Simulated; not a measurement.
An input:

```yaml
crystal:
  lattice:
    - [2.3558606824, 0.0, 0.0]
    - [-1.1779303412, 2.0402351987, 0.0]
    - [0.0, 0.0, 7.726249648]
  atoms:
    - { symbol: Ni, position: [1.0, 0.0, 1.0], spin: -0.804 }
    - { symbol: Ni, position: [1.0, 0.0, 0.5], spin: -0.804 }
    - { symbol: Ni, position: [0.3333333333, 0.6666666667, 0.25], spin: -0.777 }
    - { symbol: Ni, position: [0.6666666667, 0.3333333333, 0.75], spin: -0.777 }
hamiltonian:
  xc: r2scan
  pseudopotentials:
    kind: paw
    paw:
      Ni: "pseudopotentials/Ni.paw"
basis:
  ecutwfc: 500
  fft_grid_basis: typed
kpoints:
  mp_grid: { grid: [16, 16, 5], shift: [0, 0, 0] }
magnetization:
  spin_polarized: true
scf:
  occupations: { method: fermi_dirac, width: 0.05 }
  lower_state_search: "off"
output:
  stress: true
```

Output

```
Engine: dft, x86_64-unknown-linux-gnu
Pseudopotentials: kind: paw
Pseudopotential: Ni, paw, valence charge 18, recommended cutoff 500 eV (meta_gga) 
Functional definition: r2SCAN
  parameter k0 = 0.174
  parameter k1 = 0.065
  parameter a1 = 4.9479
  exchange = r2scan_x(k0 = k0, k1 = k1, a1 = a1)
  correlation = r2scan_c
Crystal: 4 atoms, lattice volume = 37.136 Å³
Basis set: ecut = 500 eV, 959 PW (Γ), exchange–correlation on 72×72×240 points (64 copies of the dense FFT grid, shifted against one another)
Bands: 46, of which v1, the nominal top of the filled ones, is band 36 counted from 1 (35 counted from 0)
Symmetry: 24 space group operations
Space group: P63/mmc (ITA 194), of the structure as read, at distance tolerance 3.3e-5 Å
Magnetic group: BNS 194.263 (UNI 1493), of the structure as read, at distance tolerance 3.3e-5 Å
k-points: 90 of 1280
Non-local potential: Ni, projectors of the file, l = 0: 3, l = 1: 2, l = 2: 3, l = 3: 1
PAW form: soft (Blöchl's): semilocal exchange-correlation on the pseudo side does not see the compensation charge
PAW frozen core: Ni, regenerated for the run's functional (the file was generated under x = pbe(κ = 0.804, μ = 0.2195149727645171), c = pbe(β = 0.06672455060314922))
PAW one-centre angular grid: Ni, 590 points (default); XC on 160 Gauss nodes
Initial density: superposition of atomic densities (chi_scale 0.1, normalization cell)
Starting moments: Σ|m| = 3.162 μB on 4 of 4 sites
Initial wavefunctions: pseudopotential atomic-orbital guess
Functional: x = r2scan, c = r2scan; τ floored in thin density (d = 2e-4 eV/Å³)
iter 1 solved again at ethr=6.95e-5 eV; its pass at ethr=3.10e-3 eV (dr2=5.01e-2 eV) is discarded
SCF iter   1: F=-23380.479462 eV  HF=-23379.901200 eV  |F-HF|=5.78e-1  |Δ(HF+E_count)|=         —  Δρ=1.70e-2 (↑1.51e-2 ↓1.70e-2)  dr2=4.92e-2  dr2_τ=4.19e-2  dr2_m=4.19e-2  M=-2.625 μB ∫|m|=2.765 μB  β_m=0.30  ethr=6.95e-5  ⟨swp⟩=2.1  Hψ=46627  notcnv=0
SCF iter   2: F=-23380.509782 eV  HF=-23380.365332 eV  |F-HF|=1.44e-1  |Δ(HF+E_count)|=   4.64e-1  Δρ=1.72e-2 (↑1.49e-2 ↓1.72e-2)  dr2=9.88e-2  dr2_τ=6.61e-4  dr2_m=2.61e-2  M=-2.556 μB ∫|m|=2.763 μB  β_m=0.30  ethr=6.83e-5  ⟨swp⟩=3.0  Hψ=18281  notcnv=0  κ⁻¹=1.0e0(r=1)
SCF iter   3: F=-23380.497868 eV  HF=-23380.368730 eV  |F-HF|=1.29e-1  |Δ(HF+E_count)|=   3.40e-3  Δρ=1.92e-2 (↑1.60e-2 ↓1.92e-2)  dr2=1.34e-1  dr2_τ=9.74e-4  dr2_m=2.08e-2  M=-2.551 μB ∫|m|=2.815 μB  β_m=0.30  ethr=6.83e-5  ⟨swp⟩=2.9  Hψ=13354  notcnv=0  defer=196  κ⁻¹=2.5e-1(r=2)
SCF iter   4: F=-23380.428398 eV  HF=-23380.429142 eV  |F-HF|=7.44e-4  |Δ(HF+E_count)|=   6.04e-2  Δρ=1.98e-2 (↑1.98e-2 ↓1.80e-2)  dr2=2.11e-1  dr2_τ=1.04e-3  dr2_m=2.40e-2  M=-2.547 μB ∫|m|=2.856 μB  β_m=0.30  ethr=6.83e-5  ⟨swp⟩=2.0  Hψ=10166  notcnv=0  defer=214  κ⁻¹=1.6e-2(r=3)
...
SCF iter  18: F=-23380.591411 eV  HF=-23380.590452 eV  |F-HF|=9.59e-4  |Δ(HF+E_count)|=   7.87e-4  Δρ=6.67e-4 (↑6.67e-4 ↓4.31e-4)  dr2=6.74e-5  dr2_τ=8.12e-7  dr2_m=4.01e-5  M=-2.645 μB ∫|m|=3.184 μB  β_m=1.20  ethr=8.95e-8  ⟨swp⟩=2.0  Hψ=13850  notcnv=0  defer=471  κ⁻¹=2.6e-4(r=3)
SCF iter  19: F=-23380.591710 eV  HF=-23380.591441 eV  |F-HF|=2.69e-4  |Δ(HF+E_count)|=   9.89e-4  Δρ=3.01e-4 (↑3.01e-4 ↓1.77e-4)  dr2=1.82e-5  dr2_τ=1.33e-7  dr2_m=9.97e-6  M=-2.666 μB ∫|m|=3.211 μB  β_m=1.20  ethr=8.95e-8  ⟨swp⟩=2.2  Hψ=14387  notcnv=0  defer=471  κ⁻¹=6.2e-5(r=4)
SCF iter  20: F=-23380.591795 eV  HF=-23380.591708 eV  |F-HF|=8.72e-5  |Δ(HF+E_count)|=   2.67e-4  Δρ=1.66e-4 (↑1.66e-4 ↓9.43e-5)  dr2=2.27e-6  dr2_τ=2.24e-8  dr2_m=4.17e-6  M=-2.677 μB ∫|m|=3.225 μB  β_m=1.20  ethr=2.53e-8  ⟨swp⟩=2.2  Hψ=14473  notcnv=0  defer=471  κ⁻¹=3.1e-5(r=5)
SCF iter  21: F=-23380.591819 eV  HF=-23380.591788 eV  |F-HF|=3.10e-5  |Δ(HF+E_count)|=   8.02e-5  Δρ=1.05e-4 (↑1.05e-4 ↓5.26e-5)  dr2=1.14e-6  dr2_τ=1.08e-8  dr2_m=1.38e-6  M=-2.683 μB ∫|m|=3.233 μB  β_m=1.20  ethr=3.16e-9  ⟨swp⟩=2.5  Hψ=15268  notcnv=0  defer=471  κ⁻¹=1.8e-6(r=6)
SCF iter  22: F=-23380.591828 eV  HF=-23380.591819 eV  |F-HF|=8.77e-6  |Δ(HF+E_count)|=   3.12e-5  Δρ=5.88e-5 (↑5.88e-5 ↓3.32e-5)  dr2=3.66e-7  dr2_τ=5.68e-9  dr2_m=3.03e-7  M=-2.687 μB ∫|m|=3.238 μB  β_m=1.20  ethr=1.59e-9  ⟨swp⟩=2.3  Hψ=14848  notcnv=0  defer=471  κ⁻¹=6.7e-7(r=7)
SCF iter  23: F=-23380.591831 eV  HF=-23380.591831 eV  |F-HF|=5.85e-7  |Δ(HF+E_count)|=   1.16e-5  Δρ=2.12e-5 (↑2.12e-5 ↓1.50e-5)  dr2=6.39e-8  dr2_τ=1.25e-9  dr2_m=9.13e-9  M=-2.691 μB ∫|m|=3.243 μB  β_m=1.20  ethr=1.39e-10  ⟨swp⟩=4.3  Hψ=46562  notcnv=0  κ⁻¹=1.5e-7(r=8)
SCF iter  24: F=-23380.591832 eV  HF=-23380.591831 eV  |F-HF|=3.58e-7  |Δ(HF+E_count)|=   4.86e-7  Δρ=1.43e-5 (↑1.43e-5 ↓8.76e-6)  dr2=2.37e-8  dr2_τ=4.41e-10  dr2_m=1.39e-8  M=-2.692 μB ∫|m|=3.243 μB  β_m=1.20  ethr=8.88e-11  ⟨swp⟩=5.1  Hψ=31926  notcnv=0  κ⁻¹=2.3e-7(r=8)
SCF iter  25: F=-23380.591832 eV  HF=-23380.591831 eV  |F-HF|=5.62e-7  |Δ(HF+E_count)|=   1.77e-7  Δρ=1.47e-5 (↑1.47e-5 ↓6.18e-6)  dr2=2.26e-8  dr2_τ=1.23e-10  dr2_m=3.28e-8  M=-2.692 μB ∫|m|=3.244 μB  β_m=1.20  ethr=3.29e-11  ⟨swp⟩=5.0  Hψ=31138  notcnv=0  κ⁻¹=1.9e-5(r=8)
SCF iter  26: F=-23380.591832 eV  HF=-23380.591832 eV  |F-HF|=5.19e-8  |Δ(HF+E_count)|=   6.60e-7  Δρ=5.33e-6 (↑5.33e-6 ↓2.03e-6)  dr2=4.15e-9  dr2_τ=2.39e-11  dr2_m=2.54e-9  M=-2.691 μB ∫|m|=3.243 μB  ethr=3.13e-11  ⟨swp⟩=5.1  Hψ=32439  notcnv=0
SCF 1 converged in 26 iterations: F = -23380.591832 eV  dr2 = 4.15e-9
this state was not tested for a lower state beside it, because the mixer in use, unlike msr1, does not test its closes by its own steps (another_mixer; see scf.mixing.algorithm and scf.lower_state_search)
SCF converged after 26 iterations
Magnetization: -2.6909 μB (34.6546 up, 37.3454 down)
Absolute magnetization: 3.2463 μB (∫|ρ↑−ρ↓|, with the PAW one-centre terms)
Spin contamination: 0.0578 ħ² per cell (⟨S²⟩ above its minimum at these occupations)
Per-site moments (μB) at R_I (Å): [(-0.7283364097967915, 0.9717925314815827), (-0.7283364097967909, 0.9717925314815827), (-0.732059145896635, 0.9717925314815827), (-0.7320591458966355, 0.9717925314815827)]
Free energy (F): -23380.591832 eV
Harris-Foulkes:  -23380.591832 eV  (|F-HF|=5.19e-8)
Internal energy: -23380.548341 eV  (E = F + TS)
E sigma→0 (E₀):  -23380.570086 eV
Entropy (-TS):   -0.043491 eV (-10.873 meV/atom)
Fermi energy:    21.993322 eV
--- Per-component energies (eV) ---
  E_band       = -987.554681
  E_kinetic    = 1141.210082
  E_local      = -12713.401244  (includes V_loc(G=0)·N_el)
  E_nonlocal   = 2558.764324
  E_hartree    = 5351.088891
  E_xc         = -321.342576
  E_vxc        = -477.476679  (∫ρ·V_xc dr)
  E_paw        = -6573.022020  (= ΣΔE_a)
  E_vpaw       = -2234.365268  (= ΣTr[D̂ρ^β])
  E_aug_tail   = 0.000969  (compensation charges beyond the density's cutoff)
  E_vtau       = 35.543371  (kinetic-family band-sum trace: ∫τ·v_τ [+ j·A + Jᵃ·Aᵃ] dr)
  E_ewald      = -12822.646491
  E_core_change = -1.200274  (= ΣΔE_core)
  E_smearing   = -0.043491  (= −TS)
  E_closure    = -0.000000  (closes the sum)
  Σ components = -23380.591832   (vs F -23380.591832, Δ=0.00e0)
--- Stress (GPa, compression-positive) ---
       37.327120       0.000000       0.000000
        0.000000      37.327120       0.000000
        0.000000       0.000000      37.305821
  P = ⅓ Tr σ = 37.3200 GPa (373.200 kbar)
```

Launched by

```sh
dft run input.yaml --threads 1 --pin off --max-ram 3584MiB --backend cpu --events-out ev --progress --plain --runs-dir out
```

On 1 thread of Intel(R) Xeon(R) Platinum 8259CL CPU @ 2.50GHz (Skylake/Cascade Lake) (shared host) this took about 110 s of wall time and 110 s of CPU time.
